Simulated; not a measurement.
**Si started on a N site in β-Si3N4, 42 atoms, charge +2**

Computed with an electronic-structure code, DFT, PBEsol, PAW, plane waves.

Command:

```sh
dft run in.yaml --threads 7 --pin off --max-ram 13300MiB --runs-dir r --events-out ev --progress --plain
```

The input less its lattice and atoms (starting moments on atoms near the defect: 1 μB in all):

```yaml
crystal:
  symmetry: { detect: false }
kpoints:
  mp_grid: { grid: [1, 1, 1], shift: [0.25, 0.25, 0.25] }
hamiltonian:
  xc: pbesol
total_charge: 2
magnetization:
  spin_polarized: true
scf:
  occupations: { method: fermi_dirac, width: 0.01 }
relax:
  f_tol: 0.03
  max_steps: 80
  escape_saddle: false
  adjacent_minimum: "off"
output:
  forces: true
  eigenvalues: true
  populations: true
  charged_corrections: { epsilon: 8 }
```

Start:

```
Si N
1.0
     7.62472    0.00000    0.00000
    -3.81236    6.60320    0.00000
     0.00000    0.00000    8.73130
Si N
19 23
Direct
  0.17447 0.77129 0.08582
  0.17500 0.76314 0.41515
  0.17588 0.76887 0.75174
  0.23204 0.40715 0.08076
  0.23267 0.40784 0.42063
  0.23382 0.40971 0.74996
  0.59657 0.82730 0.08465
  0.59444 0.82595 0.42109
  0.59144 0.82916 0.74673
  0.82963 0.23666 0.25075
  0.82260 0.22820 0.58562
  0.82775 0.23381 0.91757
  0.77271 0.59566 0.24772
  0.77743 0.59476 0.58206
  0.76659 0.59511 0.91615
  0.40329 0.17245 0.24966
  0.40446 0.17440 0.58058
  0.40429 0.16934 0.91973
  0.69912 0.66622 0.41588
  0.32976 0.66752 0.08597
  0.33619 0.66658 0.41744
  0.33154 0.66782 0.74827
  0.66486 0.33519 0.25054
  0.66449 0.33091 0.58281
  0.66847 0.33071 0.91340
  0.33039 0.03480 0.08341
  0.32905 0.02901 0.41526
  0.32339 0.03006 0.74778
  0.97349 0.29932 0.07848
  0.97163 0.30013 0.41889
  0.97025 0.30247 0.75199
  0.69457 0.67225 0.08284
  0.70254 0.67517 0.75214
  0.66704 0.96848 0.24958
  0.67351 0.97167 0.58237
  0.66552 0.96721 0.91647
  0.03301 0.70229 0.24581
  0.03179 0.69790 0.58722
  0.03444 0.69968 0.91680
  0.30221 0.33160 0.24885
  0.29624 0.33017 0.58294
  0.29610 0.32994 0.91665
```

Steps:

| step | energy less the first (eV) | largest force component (eV/Å) |
| --- | --- | --- |
| start | 0.000 | 16.117 |
| 1 | -6.982 | 6.449 |
| 2 | -9.446 | 1.946 |
| 3 | -9.951 | 0.955 |
| 4 | -10.299 | 0.631 |
| 5 | -10.401 | 0.428 |
| 6 | -10.534 | 0.290 |
| 7 | -10.580 | 0.196 |
| 8 | -10.597 | 0.164 |
| 9 | -10.601 | 0.174 |
| 10 | -10.604 | 0.206 |
| 11 | -10.662 | 0.412 |
| 12 | -10.843 | 0.746 |
| 13 | -11.056 | 0.614 |
| 14 | -11.199 | 0.408 |
| 15 | -11.314 | 0.970 |
| 16 | -11.607 | 1.301 |
| 17 | -11.799 | 0.636 |
| 18 | -11.865 | 0.900 |
| 19 | -11.892 | 0.406 |
| 20 | -11.925 | 0.100 |
| 21 | -11.926 | 0.101 |
| 22 | -11.927 | 0.019 |

A structure on the way, about -9.45 eV from the start:

```
Si N
1.0
     7.62472    0.00000    0.00000
    -3.81236    6.60320    0.00000
     0.00000    0.00000    8.73130
Si N
19 23
Direct
  0.17880 0.77193 0.08090
  0.16475 0.76599 0.41639
  0.18007 0.77111 0.75431
  0.23513 0.40773 0.08202
  0.22888 0.40614 0.41751
  0.23564 0.40877 0.75118
  0.59697 0.82830 0.08197
  0.56286 0.85263 0.41739
  0.59451 0.82766 0.75161
  0.83242 0.23316 0.24842
  0.83091 0.23218 0.58620
  0.83033 0.23351 0.91721
  0.77908 0.58102 0.21949
  0.78254 0.58117 0.61227
  0.77072 0.59550 0.91613
  0.40274 0.17167 0.24904
  0.40302 0.17184 0.58354
  0.40653 0.17398 0.91705
  0.67288 0.65135 0.41670
  0.33488 0.66828 0.08391
  0.31751 0.66463 0.41525
  0.33593 0.66793 0.75083
  0.66557 0.32569 0.24310
  0.66473 0.32463 0.58842
  0.66978 0.33404 0.91566
  0.33059 0.03317 0.08235
  0.32928 0.02882 0.41623
  0.32859 0.03186 0.75003
  0.97464 0.30004 0.08218
  0.96938 0.29834 0.41701
  0.97426 0.30254 0.75097
  0.69723 0.67018 0.07514
  0.70171 0.67307 0.75728
  0.66579 0.97513 0.24631
  0.66817 0.97550 0.58669
  0.66811 0.97117 0.91675
  0.03457 0.70210 0.24449
  0.03642 0.70039 0.58912
  0.03229 0.69915 0.91718
  0.30818 0.33743 0.25153
  0.30533 0.33597 0.58175
  0.30305 0.33222 0.91663
```

End:

```
Si N
1.0
     7.62472    0.00000    0.00000
    -3.81236    6.60320    0.00000
     0.00000    0.00000    8.73130
Si N
19 23
Cartesian
  -1.5985 5.0059 0.7218
  -1.7023 4.8340 3.6461
  -1.5831 4.9943 6.5763
  0.2510 2.6418 0.7145
  0.2613 2.6416 3.6287
  0.2600 2.6341 6.5492
  1.3592 5.4288 0.7094
  0.5318 5.8968 3.6018
  1.3833 5.4044 6.5459
  5.4136 1.6205 2.1513
  5.4387 1.6068 5.0972
  5.4253 1.5058 7.9946
  3.5035 3.9240 2.1767
  3.5408 3.8763 5.1390
  3.5935 3.8782 8.0228
  2.4549 1.1130 2.1441
  2.4521 1.0946 5.1272
  2.4627 1.0969 8.0036
  3.2054 5.8852 3.7498
  0.0045 4.3585 0.7546
  -0.0545 4.3334 3.6296
  0.0206 4.3523 6.5143
  3.7854 2.2007 2.2093
  3.8053 2.1539 5.0853
  3.8255 2.1647 8.0090
  2.4320 0.1386 0.7330
  2.6627 0.0498 3.6390
  2.4360 0.1282 6.5433
  6.2789 1.9569 0.7129
  6.2552 2.0182 3.6251
  6.2903 1.9387 6.5429
  2.7516 4.4119 0.7078
  2.7673 4.3849 6.5895
  1.3903 6.4300 2.2050
  1.4869 6.3749 4.9843
  1.3859 6.3796 7.9818
  -2.4700 4.5193 2.1625
  -2.4318 4.4731 5.1405
  -2.4360 4.5634 8.0124
  1.0593 2.1224 2.1963
  1.0692 2.1238 5.0630
  1.0594 2.1254 7.9994
```

Self-consistency was reached.

Time: 86 s of wall time on 7 threads of a Neoverse-V2 processor, on a host shared with other runs; peak host memory 1.1 GiB.

Problem. How much energy did the relaxation gain, and which atom moved most?

Solution. 11.93 eV in 22 steps, from a start with small random displacements; atom 19 (Si) moved 1.55 Å, the median atom 0.08 Å (drift of the whole cell removed).

The moment started at 1 μB and ended at 1.0 μB; no other spin state is shown. The one k point has no symmetry partners, which can distort the end along one axis.
